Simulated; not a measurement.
Computed with DFT PBE, scalar-relativistic, plane waves, PAW. All cells share a 420 eV cutoff and Γ-centred k meshes spaced about 0.3 Å⁻¹ or finer (0.25 for metals, 2π included). No spin polarisation in the final relaxations.

Temperature and zero-point effects are left out. All come from trial cells, and lower structures may exist.

**Question.** Order these relaxed structures of AlB2Sb3 by energy, lowest first, with the energy over the lowest of them.
1.

```
Al B Sb
1.0
     5.91950   -3.41396    0.00000
     5.91950    3.41396    0.00000
     0.00000    0.00000    6.45374
Al B Sb
2 4 6
Direct
  0.16599 0.83401 0.00046
  0.83401 0.16599 0.50046
  0.82691 0.51868 0.00083
  0.48132 0.17309 0.00083
  0.17309 0.48132 0.50083
  0.51868 0.82691 0.50083
  0.15899 0.46969 0.14030
  0.53031 0.84101 0.14030
  0.78483 0.21517 0.09227
  0.84101 0.53031 0.64030
  0.46969 0.15899 0.64030
  0.21517 0.78483 0.59227
```

2.

```
Al B Sb
1.0
     3.42528   -5.96143    0.00000
     3.42528    5.96143    0.00000
    -2.17263    0.00000    6.41951
Al B Sb
2 4 6
Direct
  0.08202 0.91637 0.99586
  0.91637 0.08202 0.49586
  0.41333 0.58236 0.00037
  0.74003 0.26181 0.00025
  0.58236 0.41333 0.50037
  0.26181 0.74003 0.50025
  0.66993 0.51390 0.86267
  0.04048 0.25438 0.89941
  0.40438 0.87101 0.86645
  0.51390 0.66993 0.36267
  0.25438 0.04048 0.39941
  0.87101 0.40438 0.36645
```

3.

```
Al B Sb
1.0
    -1.95915    1.95915    8.57373
     1.95915   -1.95915    8.57373
     1.95915    1.95915   -8.57373
Al B Sb
1 2 3
Direct
  0.00000 0.00000 0.00000
  0.67578 0.67578 0.00000
  0.32422 0.32422 0.00000
  0.10092 0.60092 0.50000
  0.39908 0.89908 0.50000
  0.75000 0.25000 0.50000
```

4.

```
Al B Sb
1.0
     3.92281    0.00000    0.00000
    -1.96140    3.39725    0.00000
     0.00000    0.00000    9.89961
Al B Sb
1 2 3
Direct
  0.00000 0.00000 0.00421
  0.66667 0.33333 0.35012
  0.33333 0.66667 0.65293
  0.66667 0.33333 0.58140
  0.00000 0.00000 0.27636
  0.33333 0.66667 0.88497
```

**Answer.** 1 (0 meV/atom), 2 (21 meV/atom), 3 (51 meV/atom), 4 (76 meV/atom). Forms: 1 Al and B ordered on wurtzite sites, Cmc2_1; 2 Al and B ordered on zinc blende sites, Cc; 3 Al and B ordered on zinc blende sites, I-4m2; 4 Al and B ordered on zinc blende sites, P3m1. Counting Sb atoms around Al and B (those within 1.25 times the shortest such distance or 1.15 times the sum of covalent radii): cell 1 has Al 4, B 4; cell 2 has Al 4, B 4; cell 3 has Al 4, B 4; cell 4 has Al 4, B 4. Even the lowest lies +0.28 eV/atom against the elements.

These runs have no spin–orbit coupling, which can matter for Sb. With atoms moved at random, Cmc2_1 and Cc came back. Without a clear test, and held by symmetry: I-4m2 and P3m1.

Some candidate types were left out of the draw beforehand, so a known form may be missing.

Time and hardware: 8 of the runs behind this (PBE cell relaxation; inputs of 6 to 12 atoms) needed 22 s to 7.4 min of wall time each (median 2.1 min), on one thread of Intel Xeon at 2.7 GHz. Launch command: `dft run input.yaml --threads 1 --pin off --max-ram 2560MiB --backend cpu --events-out ev --progress --plain --runs-dir out`. The hosts were shared with other jobs. The program was a development build.
